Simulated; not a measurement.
**Two states of Mn2Sb2Pd3**

```
Mn Pd Sb
1.0
    -3.19473   -0.02480    3.10964
     3.21240   -0.02327    3.12730
     0.00153    6.36686   -0.04808
Mn Pd Sb
2 3 2
Direct
  0.98394 0.00358 0.01453
  0.49794 0.50746 0.50877
  0.02240 0.49808 0.26093
  0.49937 0.01191 0.73678
  0.48851 0.00983 0.23588
  0.00776 0.01065 0.48313
  0.49289 0.49957 0.00884
```

Method: r2SCAN; PAW, plane waves to 500 eV, 4×4×3 (shifted by 0.5, 0.5, 0.5 steps) mesh, fermi-dirac occupations (width 0.1 eV), atoms fixed.

State A: Mn1 up, Mn2 down (collinear spin). State B: Mn1 up, Mn2 up (collinear spin).

Problem. Which state is lower, and how do they differ?

Solution. State B is lower by 23.4 meV an atom at zero smearing; in free energy at this smearing B lies -21.0 meV an atom from A.

```tsv
state	free energy (meV/atom)	largest moment in a small sphere (μB)	net moment (μB/cell)	gap on mesh (eV)	pressure (GPa)	largest force (eV/Å)
A	21.0	4.18	0.12	metal	3.9	1.89
B	0.0	4.16	8.53	metal	3.4	1.93
```

Origin: a cell with a point defect, so it need not be a known compound. Caveats: the k mesh is coarse if the cell is a metal; atoms or cell far from equilibrium.

Time and hardware: of two timed runs behind this (inputs of 7 atoms), the shorter needed 4 min of wall time and the longer 4.9 min, on one thread (processor not recorded). The program was a development build.
